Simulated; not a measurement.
# MoCl4: the cost of one run

Computed with an electronic-structure code (DFT PBE+D3(BJ), scalar-relativistic, plane waves, PAW, unless a step's input says otherwise).

1 further run of the same task is left out (set aside as unsound or not needed).

### 1 The structure to begin with

Symmetry: C2/m, No. 12, monoclinic system. Conventional cell: a = 11.823 Å, b = 6.823 Å, c = 8.140 Å, α = 90.00°, β = 131.56°, γ = 90.00°. Nb (site symmetry 2) is surrounded by 6 Cl at 2.29 to 2.42 Å. Cl (site symmetry m) is surrounded by 2 Nb at 2.41 Å. Around Cl (site symmetry 1) lie 1 Nb at 2.29 Å. Around Cl (site symmetry m) lie 2 Nb at 2.42 Å.

Coordinates:

```
Nb Cl
1.0
     5.91162   -3.41150    0.00000
     5.91162    3.41150    0.00000
    -5.39999    0.00000    6.09095
Nb Cl
2 8
Cartesian
  5.9116 -1.8969 0.0000
  5.9116 1.8969 0.0000
  7.1187 0.0000 0.8702
  -0.6954 0.0000 5.2208
  4.5533 -1.7487 1.8391
  1.8699 -1.7487 4.2518
  1.8699 1.7487 4.2518
  4.5533 1.7487 1.8391
  1.5213 0.0000 1.1273
  4.9019 0.0000 4.9637
```

The structure comes from the Crystallography Open Database.

### 2 Substitution of an element, cell strained: Nb → Mo, first probe

What differs from the listed cell: Mo takes all sites of Nb, and lengths are scaled by 0.990 as a first guess of the size; strain xx, yy, zz, yz, xz, xy = +5.6, +4.8, +2.2, +0.0, +0.6, +0.0 %; atoms moved by 0.06 Å root mean square, at most 0.08 Å.

input.yaml reads:

```yaml
crystal:
  lattice:
    - [6.1785382653, -3.5367703993, 0.0362091134]
    - [6.1785382653, 3.5367703993, 0.0362091134]
    - [-5.606498288, 0.0, 6.126398791]
  atoms:
    - { symbol: Mo, position: [0.7848893055, 0.2151106945, 0.0], spin: 1.0 }
    - { symbol: Mo, position: [0.2151106945, 0.7848893055, 0.0], spin: 1.0 }
    - { symbol: Cl, position: [0.658516509, 0.658516509, 0.1319666571] }
    - { symbol: Cl, position: [0.341483491, 0.341483491, 0.8680333429] }
    - { symbol: Cl, position: [0.7782496546, 0.2711929537, 0.3095020362] }
    - { symbol: Cl, position: [0.7288070463, 0.2217503454, 0.6904979638] }
    - { symbol: Cl, position: [0.2217503454, 0.7288070463, 0.6904979638] }
    - { symbol: Cl, position: [0.2711929537, 0.7782496546, 0.3095020362] }
    - { symbol: Cl, position: [0.2146837455, 0.2146837455, 0.1936065941] }
    - { symbol: Cl, position: [0.7853162545, 0.7853162545, 0.8063934059] }
basis:
  ecutwfc: 420
kpoints:
  mp_grid: { grid: [4, 4, 4] }
hamiltonian:
  xc: pbe
  dispersion: d3bj
scf:
  occupations: { method: gaussian, width: 0.1 }
  lower_state_search: "off"
output:
  forces: true
  stress: true
  eigenvalues: true
  populations: true
magnetization:
  spin_polarized: true
```

Run with:

```bash
$ dft run input.yaml --threads 2 --pin off --max-ram 3584MiB --backend cpu --events-out ev --progress --plain --runs-dir out
```

**Question.** How long does this run take on 2 threads of Arm Neoverse N1, shared host, and how much memory does it need?

About 69 s, with a peak of 0.84 GiB.
